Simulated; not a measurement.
Level of theory: DFT PBE, scalar-relativistic, plane waves, PAW. All cells share a 420 eV cutoff and Γ-centred k meshes spaced at most about 0.3 Å⁻¹ (about 0.25 or finer for metals, 2π included). No spin polarisation.

These are static total energies at zero pressure.

Compare these two cells of Y3F, each relaxed at this level.

1.

```cif
data_structure
_symmetry_space_group_name_H-M 'Pm-3m'
_symmetry_Int_Tables_number 221
_cell_length_a 4.8175
_cell_length_b 4.8175
_cell_length_c 4.8175
_cell_angle_alpha 90.000
_cell_angle_beta 90.000
_cell_angle_gamma 90.000
_cell_volume 111.81
loop_
_atom_site_label
_atom_site_type_symbol
_atom_site_symmetry_multiplicity
_atom_site_Wyckoff_symbol
_atom_site_fract_x
_atom_site_fract_y
_atom_site_fract_z
_atom_site_occupancy
Y1 Y 3 c 0.00000 0.50000 0.50000 1
F1 F 1 a 0.00000 0.00000 0.00000 1
```

2.

```cif
data_structure
_symmetry_space_group_name_H-M 'P4/mmm'
_symmetry_Int_Tables_number 123
_cell_length_a 5.6144
_cell_length_b 5.6144
_cell_length_c 3.4801
_cell_angle_alpha 90.000
_cell_angle_beta 90.000
_cell_angle_gamma 90.000
_cell_volume 109.70
loop_
_atom_site_label
_atom_site_type_symbol
_atom_site_symmetry_multiplicity
_atom_site_Wyckoff_symbol
_atom_site_fract_x
_atom_site_fract_y
_atom_site_fract_z
_atom_site_occupancy
Y1 Y 2 e 0.00000 0.50000 0.50000 1
Y2 Y 1 c 0.50000 0.50000 0.00000 1
F1 F 1 a 0.00000 0.00000 0.00000 1
```

Question: Which is lower in energy, and by how much?

Answer: Cell 2 is lower, by 263 meV/atom. Cell 1 has space group Pm-3m (No. 221), 28.0 Å³/atom and no gap on its mesh; cell 2 has space group P4/mmm (No. 123), 27.4 Å³/atom and no gap. Counting Y atoms around F (those within 1.25 times the shortest such distance or 1.15 times the sum of covalent radii; a plus sign parts nearer from farther groups; the shortest distance is added where it is long for a bond), cell 1 has F 12 from 3.4 Å and cell 2 has F 8+4 from 3.3 Å. Both come from invented guesses.

Cells relaxed within their symmetry can be saddle points.
